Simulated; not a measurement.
**Hf started on a Ti site in rutile TiO2, 72 atoms, charge 0**

All numbers come from an electronic-structure code (PAW, plane waves, no spin–orbit coupling) at the single k point (¼, ¼, ¼) without its symmetry partners. The atoms were relaxed with PBEsol in a fixed cell; other functionals are single points on those atoms unless said otherwise. The valence top and gap of the host come from its small cell on a dense mesh, with the band extrema sought between the mesh points, lined up by the mean potential, PBEsol gap 1.87 eV, HSE06 gap 3.40 eV.

Cell: a = 9.183 Å, b = 9.183 Å, c = 8.817 Å, α = 90.00°, β = 90.00°, γ = 90.00°.

Nearest atoms after relaxation, from the placed atom (for vacancies from the middle of the vacant sites): O at 2.05 Å, O at 2.05 Å, O at 2.05 Å, O at 2.05 Å, O at 2.05 Å, O at 2.05 Å, Ti at 2.98 Å, Ti at 2.98 Å.

Chemical potentials μ are those of reference phases of the elements at zero temperature by the same functional (the usual solids, diamond for C, grey Sn, and the molecules H2, N2, O2, F2, Cl2, Br2 and S8).

```csv
functional,E(defect) − E(host) − Σ nμ + q·E_VBM (eV),monopole (eV),alignment (eV),formation energy at E_F = VBM (eV),moment (μB),"wall time, shared host"
PBEsol,-0.85,0.00,0.00,-0.85,0 (no spin),3.5 s on NVIDIA GB200 (relaxation)
```

Q: Estimate the formation energy and moment that HSE06 gives on these atoms.

A: -0.88 eV at E_F = VBM, moment 0 (no spin).

HSE06 one-electron levels near the gap (the ten most localised at most), from the host's valence top:

| level (eV) | spin | filling | atoms sharing it | element of the atom with most weight |
| --- | --- | --- | --- | --- |
| -0.13 | both | 2.00 | 49.8 | spread |
| 3.64 | both | 0.00 | 19.1 | Ti |
| 3.65 | both | 0.00 | 21.1 | Ti |
| 3.69 | both | 0.00 | 20.0 | Ti |

All elements are taken at their own reference at once; growth conditions shift these energies, within the limits that competing phases set.

One k point and a cell of this size can leave errors of several tenths of an eV in such numbers.
